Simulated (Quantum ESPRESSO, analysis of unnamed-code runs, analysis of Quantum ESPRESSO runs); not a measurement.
# Reproducing a measured charge-transition level: bond-centred H in GaAs (Quantum ESPRESSO), part 3 of 4

Subject: bond-centred H in GaAs. Wanted: its charge-transition level, in one set-up (PBEsol, GBRV 1.5 PBEsol, 32-site cell, PBEsol lattice, k: the single point 1/4 1/4 1/4 then 2x2x2 shifted, dielectric constants 10.9 and 12.9 (handbook)). The model is a cell of 32 host atoms with 1 H put in. The level is the Fermi energy at which two charge states have equal formation energy, after a correction for the images of the charge. A local or semilocal functional is the cheapest first rung.

Quantum ESPRESSO 7.5; PBEsol, GBRV 1.5 PBEsol, 32-site cell, PBEsol lattice, k: the single point 1/4 1/4 1/4 then 2x2x2 shifted, dielectric constants 10.9 and 12.9 (handbook).

So far: Starting point; Relaxation, charge +1; Single point, charge +1.

## 4. Relaxation, charge 0

Level of this step: Quantum ESPRESSO plane-wave DFT, PBEsol, GBRV 1.5 PBEsol potentials; relaxation of all atoms of a defect supercell (Quantum ESPRESSO).

Input file pw.in:

```
&CONTROL
  calculation = 'relax'
  prefix = 'pwscf'
  outdir = './tmp'
  pseudo_dir = './pseudo'
  tprnfor = .true.
  disk_io = 'low'
  nstep = 70
  forc_conv_thr = 0.00078
  etot_conv_thr = 0.0001
/
&SYSTEM
  ibrav = 0
  nat = 33
  ntyp = 3
  ecutwfc = 45
  ecutrho = 360
  nbnd = 197
  occupations = 'smearing'
  smearing = 'fd'
  degauss = 0.00073499
  nspin = 2
  starting_magnetization(1) = 0.0263
  starting_magnetization(2) = 0.1
  starting_magnetization(3) = 0.5
  tot_magnetization = 1
  nosym = .true.
/
&ELECTRONS
  conv_thr = 3d-08
  electron_maxstep = 100
  mixing_beta = 0.3
/
&IONS
  ion_dynamics = 'bfgs'
/
ATOMIC_SPECIES
Ga    69.7230 ga_pbesol_v1.4.uspp.F.UPF
As    74.9216 as_pbesol_v1.uspp.F.UPF
H      1.0080 h_pbesol_v1.4.uspp.F.UPF
CELL_PARAMETERS angstrom
  -5.6543511318    5.6543511318   -5.6543511318
   5.6543511318    5.6543511318    5.6543511318
   5.6543511318   -5.6543511318   -5.6543511318
ATOMIC_POSITIONS crystal
Ga     0.0013089090   -0.0009797350    0.0009186437
Ga    -0.0010947682    0.2477334895    0.7480168301
Ga     0.0441716711    0.4998327678    0.5015864148
[... 4 atom lines left out ...]
Ga     0.2509238821    0.7522443663    0.0001744466
[... 1 atom line left out ...]
Ga     0.5008532295    0.2517014912    0.2523483377
[... 4 atom lines left out ...]
Ga     0.7484251948    0.4984831226    0.7503991273
Ga     0.7493679814    0.7475882723    0.4989905532
As    -0.0006756794   -0.0009297558    0.7475795010
As    -0.0021417468    0.2497056401    0.4999471267
As    -0.0019987553    0.5000315771    0.2500940984
As    -0.0008194327    0.7498532334    0.0015913728
[... 3 atom lines left out ...]
As     0.2521964747    0.7514191003    0.7502764782
[... 6 atom lines left out ...]
As     0.7028578077    0.4996282087    0.4983542520
[... 1 atom line left out ...]
H      0.8921435564    0.5253088042    0.5269436781
K_POINTS crystal
1
0.25 0.25 0.25 1.0
```

On the command line:

```
OMP_NUM_THREADS=1 mpirun -n 4 pw.x -in pw.in > pw.out
```

What it wrote:

```text
[banner, memory and clock lines left out]
          URL

     one sub-group per band group will be used

     bravais-lattice index     =            0
     lattice parameter (alat)  =      18.5073  a.u.
     unit-cell volume          =    4879.8325 (a.u.)^3
     number of atoms/cell      =           33
     number of atomic types    =            3
     number of electrons       =       385.00 (up: 193.00, down: 192.00)
     number of Kohn-Sham states=          197
     kinetic-energy cutoff     =      45.0000  Ry
     charge density cutoff     =     360.0000  Ry
     scf convergence threshold =      3.0E-08
     mixing beta               =       0.3000
     number of iterations used =            8  plain     mixing
     energy convergence thresh.=      1.0E-04
     force convergence thresh. =      7.8E-04
     Exchange-correlation= SLA  PW   PSX  PSC
                           (   1   4  10   8   0   0   0)
     nstep                     =           70

     celldm(1)=  18.507266  celldm(2)=   0.000000  celldm(3)=   0.000000
     celldm(4)=   0.000000  celldm(5)=   0.000000  celldm(6)=   0.000000

     crystal axes: (cart. coord. in units of alat)
               a(1) = (  -0.577350   0.577350  -0.577350 )
               a(2) = (   0.577350   0.577350   0.577350 )
               a(3) = (   0.577350  -0.577350  -0.577350 )

     reciprocal axes: (cart. coord. in units 2 pi/alat)
               b(1) = (  0.000000  0.866025 -0.866025 )
               b(2) = (  0.866025  0.866025 -0.000000 )
               b(3) = (  0.866025  0.000000 -0.866025 )

     PseudoPot. # 1 for Ga read from file:
     ga_pbesol_v1.4.uspp.F.UPF
     Pseudo is Ultrasoft + core correction, Zval = 19.0
     Generated by new atomic code, or converted to UPF format
     Using radial grid of  871 points,  6 beta functions with:
                l(1) =   0
                l(2) =   0
                l(3) =   1
                l(4) =   1
                l(5) =   2
                l(6) =   2
     Q(r) pseudized with  8 coefficients,  rinner =    1.250   1.250   1.250
                                                       1.250   1.250

     PseudoPot. # 2 for As read from file:
     as_pbesol_v1.uspp.F.UPF
     Pseudo is Ultrasoft + core correction, Zval =  5.0
     Generated by new atomic code, or converted to UPF format
     Using radial grid of  875 points,  6 beta functions with:
                l(1) =   0
                l(2) =   0
                l(3) =   1
                l(4) =   1
                l(5) =   2
                l(6) =   2
     Q(r) pseudized with  8 coefficients,  rinner =    1.300   1.300   1.300
                                                       1.300   1.300

     PseudoPot. # 3 for H  read from file:
     h_pbesol_v1.4.uspp.F.UPF
     Pseudo is Ultrasoft, Zval =  1.0
     Generated by new atomic code, or converted to UPF format
     Using radial grid of  615 points,  2 beta functions with:
                l(1) =   0
                l(2) =   0
     Q(r) pseudized with  8 coefficients,  rinner =    0.700

     atomic species   valence    mass     pseudopotential
     Ga               19.00    69.72300     Ga( 1.00)
     As                5.00    74.92160     As( 1.00)
     H                 1.00     1.00800     H ( 1.00)

     Starting magnetic structure
     atomic species   magnetization
     Ga              0.026
     As              0.100
     H               0.500

     No symmetry found

   Cartesian axes

     site n.     atom                  positions (alat units)
         1        Ga     tau(   1) = (  -0.0007910  -0.0003403  -0.0018517  )
         2        Ga     tau(   2) = (   0.5755288  -0.2894708  -0.2882067  )
         3        Ga     tau(   3) = (   0.5526671   0.0244901  -0.0265150  )
         4        Ga     tau(   4) = (   0.5755748   0.2892659   0.2878571  )
         5        Ga     tau(   5) = (   0.2887101  -0.2877551  -0.5791731  )
         6        Ga     tau(   6) = (   0.2903394  -0.0005324  -0.2876182  )
         7        Ga     tau(   7) = (   0.2887131   0.2869214   0.0010457  )
         8        Ga     tau(   8) = (   0.2895382   0.5790787   0.2893368  )
         9        Ga     tau(   9) = (   0.0002934  -0.0011399  -0.5790191  )
        10        Ga     tau(  10) = (   0.0018456   0.2887943  -0.2895412  )
        11        Ga     tau(  11) = (   0.0006547   0.5777155  -0.0018996  )
        12        Ga     tau(  12) = (   0.5764321   0.2869308  -0.2881415  )
        13        Ga     tau(  13) = (  -0.2893689   0.2873744  -0.5759370  )
        14        Ga     tau(  14) = (  -0.2882213   0.5787337  -0.2901071  )
        15        Ga     tau(  15) = (   0.2889390   0.2866597  -0.5775473  )
        16        Ga     tau(  16) = (   0.2870648   0.5761758  -0.2891198  )
        17        As     tau(  17) = (   0.4314685  -0.4325421  -0.4317619  )
        18        As     tau(  18) = (   0.4340488  -0.1457135  -0.1432405  )
        19        As     tau(  19) = (   0.4342392   0.1431475   0.1454555  )
        20        As     tau(  20) = (   0.4343198   0.4315361   0.4324823  )
        21        As     tau(  21) = (   0.1452307  -0.1443152  -0.4311764  )
        22        As     tau(  22) = (   0.1462168   0.1436808  -0.1447930  )
        23        As     tau(  23) = (   0.1439327   0.4337126   0.1424623  )
        24        As     tau(  24) = (   0.7213986   0.1462654  -0.1449460  )
        25        As     tau(  25) = (  -0.1424382   0.1437742  -0.4325172  )
        26        As     tau(  26) = (  -0.1430921   0.4339834  -0.1456325  )
        27        As     tau(  27) = (   0.4334712   0.1427019  -0.4318792  )
        28        As     tau(  28) = (   0.4318753   0.4329056  -0.1460302  )
        29        As     tau(  29) = (  -0.4338212   0.4345534  -0.4319435  )
        30        As     tau(  30) = (   0.1446412   0.1434988  -0.7235248  )
        31        As     tau(  31) = (   0.1703903   0.4065307  -0.4050596  )
        32        As     tau(  32) = (   0.1448030   0.7203129  -0.1457740  )
        33        H      tau(  33) = (   0.0924389   0.5141354  -0.5160232  )

     number of k points=     1  Fermi-Dirac smearing, width (Ry)=  0.0007
                       cart. coord. in units 2pi/alat
        k(    1) = (   0.4330127   0.4330127  -0.4330127), wk =   1.0000000

     Dense  grid:   562645 G-vectors     FFT dimensions: ( 120, 120, 120)

     Smooth grid:   199125 G-vectors     FFT dimensions: (  80,  80,  80)

     Generating pointlists ...
     new r_m :   0.0704 (alat units)  1.3029 (a.u.) for type    1
     new r_m :   0.0714 (alat units)  1.3216 (a.u.) for type    2
[...]
CASE: energy            _new < energy            _old

     new trust radius        =       0.0024613887 bohr
     new conv_thr            =       0.0000000003 Ry

ATOMIC_POSITIONS (crystal)
Ga              -0.0007070549       -0.0003999334       -0.0000390832
Ga               0.0041671799        0.2506551208        0.7514201330
Ga               0.0321014399        0.5013236654        0.5018516249
Ga               0.0040050039        0.7507304367        0.2509458905
Ga               0.2538509705        0.0008127657        0.7506399536
Ga               0.2538993811        0.2489240214        0.5008496802
Ga               0.2538154346        0.5003363115        0.2496509771
Ga               0.2540108105        0.7501871990        0.0013894395
Ga               0.4992274603        0.0020766913        0.5008432999
Ga               0.4882714572        0.2400596772        0.2404747819
Ga               0.4992760064        0.5004702369        0.0025508984
Ga               0.5067764448        0.7525277805        0.7530125868
Ga               0.7536216461       -0.0001134393        0.2501553683
Ga               0.7534012181        0.2495228932        0.0001697976
Ga               0.7473623844        0.5004127878        0.7618714503
Ga               0.7472531212        0.7612042748        0.5007271231
[...]
NEW-OLD atomic charge density approx. for the potential
     Generating pointlists ...

     Self-consistent Calculation

     iteration #  1     ecut=    45.00 Ry     beta= 0.30
     Davidson diagonalization with overlap
     ethr =  1.00E-06,  avg # of iterations =  5.5

     Threshold (ethr) on eigenvalues was too large:
     Diagonalizing with lowered threshold

     Davidson diagonalization with overlap
     ethr =  1.00E-09,  avg # of iterations =  8.5

     total energy              =   -7281.17628157 Ry
     estimated scf accuracy    <       0.00000506 Ry

     total magnetization       =     1.00 Bohr mag/cell
     absolute magnetization    =     1.06 Bohr mag/cell

     iteration #  2     ecut=    45.00 Ry     beta= 0.30
     Davidson diagonalization with overlap
     ethr =  1.31E-09,  avg # of iterations =  4.0

     total energy              =   -7281.17628249 Ry
     estimated scf accuracy    <       0.00000068 Ry

     total magnetization       =     1.00 Bohr mag/cell
     absolute magnetization    =     1.06 Bohr mag/cell

     iteration #  3     ecut=    45.00 Ry     beta= 0.30
     Davidson diagonalization with overlap
     ethr =  1.77E-10,  avg # of iterations =  3.0

     total energy              =   -7281.17628248 Ry
     estimated scf accuracy    <       0.00000024 Ry

     total magnetization       =     1.00 Bohr mag/cell
     absolute magnetization    =     1.06 Bohr mag/cell

     iteration #  4     ecut=    45.00 Ry     beta= 0.30
     Davidson diagonalization with overlap
     ethr =  6.32E-11,  avg # of iterations =  4.0

     total energy              =   -7281.17628250 Ry
     estimated scf accuracy    <       0.00000009 Ry

     total magnetization       =     1.00 Bohr mag/cell
     absolute magnetization    =     1.06 Bohr mag/cell

     iteration #  5     ecut=    45.00 Ry     beta= 0.30
     Davidson diagonalization with overlap
     ethr =  2.24E-11,  avg # of iterations =  4.5

     total energy              =   -7281.17628251 Ry
     estimated scf accuracy    <          3.6E-09 Ry

     total magnetization       =     1.00 Bohr mag/cell
     absolute magnetization    =     1.06 Bohr mag/cell

     iteration #  6     ecut=    45.00 Ry     beta= 0.30
     Davidson diagonalization with overlap
     ethr =  9.34E-13,  avg # of iterations =  6.0

     total energy              =   -7281.17628252 Ry
     estimated scf accuracy    <          3.4E-09 Ry

     total magnetization       =     1.00 Bohr mag/cell
     absolute magnetization    =     1.06 Bohr mag/cell

     iteration #  7     ecut=    45.00 Ry     beta= 0.30
     Davidson diagonalization with overlap
     ethr =  8.74E-13,  avg # of iterations =  2.5

     Magnetic moment per site  (integrated on atomic sphere of radius R)
[...]
atom  26 (R=0.071)  charge=  0.8702  magn=  0.0008
     atom  27 (R=0.071)  charge=  0.8735  magn=  0.0031
     atom  28 (R=0.071)  charge=  0.8734  magn=  0.0031
     atom  29 (R=0.071)  charge=  0.8742  magn=  0.0039
     atom  30 (R=0.071)  charge=  0.8702  magn=  0.0007
     atom  31 (R=0.071)  charge=  0.8765  magn=  0.0463
     atom  32 (R=0.071)  charge=  0.8702  magn=  0.0007
     atom  33 (R=0.070)  charge=  0.8867  magn=  0.0352

     End of self-consistent calculation

 ------ SPIN UP ------------

          k = 0.4330 0.4330-0.4330 ( 24868 PWs)   bands (ev):

[...]
7.8462   8.5185   8.5631   8.5636   8.7268

 ------ SPIN DOWN ----------

          k = 0.4330 0.4330-0.4330 ( 24868 PWs)   bands (ev):

[...]
-4.9618  -4.8896  -4.8890  -4.8384  -3.6823  -3.5197  -3.5196  -3.5076
    -3.5069  -3.5017  -3.5005  -3.4953  -3.4949  -3.4755  -3.4738  -3.3570
     0.5646   0.7828   0.7858   0.8372   0.8456   0.8483   0.8494   0.8806
     0.8835   0.8882   0.9162   0.9173   2.8271   2.9775   3.0022   3.0029
     3.2956   3.8015   3.8017   3.8582   3.8591   3.8660   3.8885   3.9044
     3.9197   3.9210   4.1242   4.1245   4.8376   5.0114   5.0117   5.0819
     5.0894   5.0902   5.1019   5.1631   5.1635   5.1821   5.2787   5.2813
     6.3338   6.4391   6.4401   6.4991   6.5000   6.5058   6.5490   6.5510
     8.1542   8.5609   8.5772   8.5776   8.7825

     the spin up/dw Fermi energies are     8.1326    7.3828 ev

!    total energy              =   -7281.17628252 Ry
     estimated scf accuracy    <          3.0E-10 Ry
     smearing contrib. (-TS)   =      -0.00000000 Ry
     internal energy E=F+TS    =   -7281.17628252 Ry

     The total energy is F=E-TS. E is the sum of the following terms:
     one-electron contribution =   -6521.64488555 Ry
     hartree contribution      =    3386.00036058 Ry
     xc contribution           =   -1269.98928065 Ry
     ewald contribution        =   -2875.54247690 Ry

     total magnetization       =     1.00 Bohr mag/cell
     absolute magnetization    =     1.06 Bohr mag/cell

     convergence has been achieved in   7 iterations

     Forces acting on atoms (cartesian axes, Ry/au):

[...]
atom   26 type  2   force =     0.00022996   -0.00030203    0.00030616
     atom   27 type  2   force =    -0.00026093    0.00033724    0.00014247
     atom   28 type  2   force =    -0.00010957   -0.00008339   -0.00022046
     atom   29 type  2   force =     0.00009755   -0.00015845    0.00007412
     atom   30 type  2   force =     0.00035546   -0.00009188    0.00024825
     atom   31 type  2   force =    -0.00050676    0.00029280   -0.00005219
     atom   32 type  2   force =     0.00043442   -0.00010791    0.00031302
     atom   33 type  3   force =    -0.00040046   -0.00019788    0.00026998

     Total force =     0.002243     Total SCF correction =     0.000181
     Energy error            =      1.2E-05 Ry
     Gradient error          =      7.1E-04 Ry/Bohr

     bfgs converged in  23 scf cycles and  22 bfgs steps
     (criteria: energy <  1.0E-04 Ry, force <  7.8E-04 Ry/Bohr)

     End of BFGS Geometry Optimization

     Final energy             =   -7281.1762825192 Ry

     File ./tmp/pwscf.bfgs deleted, as requested
Begin final coordinates

ATOMIC_POSITIONS (crystal)
[...]
As               0.5036344498        0.2515818463        0.0006615833
As               0.4975043539        0.5004016291        0.7545422386
As               0.4975259062        0.7540536319        0.5008917822
As               0.7533403014        0.0009458214        0.0014161794
As               0.7523707033        0.2491918769        0.7496159050
As               0.6862920393        0.5008403311        0.5014181247
As               0.7523941649        0.7491389845        0.2496699441
H                0.8627100580        0.5041407094        0.5049938641
End final coordinates
```

Relaxation path (22 of 23):

```
step  energy less that of the first step (eV)
   0                                   0.0000
   1                                  -0.1235
   2                                  -0.2208
   3                                  -0.2931
   4                                  -0.3097
   5                                  -0.3262
   6                                  -0.3369
   7                                  -0.3426
   8                                  -0.3479
   9                                  -0.3535
  10                                  -0.3604
  12                                  -0.3685
  13                                  -0.3703
  14                                  -0.3715
  15                                  -0.3725
  16                                  -0.3738
  17                                  -0.3751
  18                                  -0.3762
  19                                  -0.3771
  20                                  -0.3776
  21                                  -0.3779
  22                                  -0.3781
```

The atoms that moved most (Å):

```
atom      dx      dy      dz  length
 H33  -0.077  -0.162   0.171   0.248
As31   0.118  -0.104   0.083   0.178
Ga16   0.099   0.055   0.079   0.138
 Ga3   0.078  -0.061   0.075   0.125
Ga10  -0.062  -0.070   0.072   0.118
Ga15   0.082  -0.060  -0.048   0.112
As18  -0.055   0.021  -0.065   0.088
As19  -0.057   0.058  -0.024   0.085
```

Final coordinates:

```
CELL_PARAMETERS angstrom
-5.65435 5.65435 -5.65435
5.65435 5.65435 5.65435
5.65435 -5.65435 -5.65435
ATOMIC_POSITIONS crystal
Ga 0.99929 0.99960 0.99996
Ga 0.00417 0.25066 0.75142
Ga 0.03210 0.50132 0.50185
Ga 0.00400 0.75073 0.25095
Ga 0.25385 0.00081 0.75064
Ga 0.25390 0.24892 0.50085
Ga 0.25382 0.50034 0.24965
Ga 0.25401 0.75019 0.00139
Ga 0.49923 0.00208 0.50084
Ga 0.48827 0.24006 0.24047
Ga 0.49928 0.50047 0.00255
Ga 0.50678 0.75253 0.75301
Ga 0.75362 0.99989 0.25016
Ga 0.75340 0.24952 0.00017
Ga 0.74736 0.50041 0.76187
Ga 0.74725 0.76120 0.50073
As 0.00339 0.00031 0.75186
As 0.00551 0.24670 0.50080
As 0.00522 0.50011 0.24713
As 0.00365 0.75159 0.00092
As 0.25175 0.00022 0.50074
As 0.24570 0.24745 0.24802
As 0.25177 0.50031 0.00091
As 0.26087 0.75506 0.75559
As 0.50372 0.00031 0.25208
As 0.50363 0.25158 0.00066
As 0.49750 0.50040 0.75454
As 0.49753 0.75405 0.50089
As 0.75334 0.00095 0.00142
As 0.75237 0.24919 0.74962
As 0.68629 0.50084 0.50142
As 0.75239 0.74914 0.24967
H 0.86271 0.50414 0.50499
```

Neighbours of H33 at the end:

```
atom  distance (Å)
 Ga3         1.679
As31         1.706
Ga15         3.088
Ga16         3.091
Ga10         3.118
As24         3.237
As18         3.261
As19         3.263
```

This step gave:

```
total moment                          : 1.0000 μB
integral of the absolute spin density : 1.065 μB
```

First to last step the energy falls by 0.378 eV; the largest move, 0.25 Å, is that of H33. Judged within 0.08 Å, the space group went from Cm to R3m.

(Continued in part 4 of 4.)

[Logs are printed without paths, hosts, clocks, repeated set-up lines and the standing remarks that a program may print on its own settings, such as how far it seeks lower states.]

[Hosts, paths, dates, database ids (printed as entryN), source tags and the programs' standing remarks are cut or masked in the printed files.]

[For some hosts the program warned that the k-mesh of the response run may be too coarse for force constants and the static dielectric constant; such warnings are not shown here.]
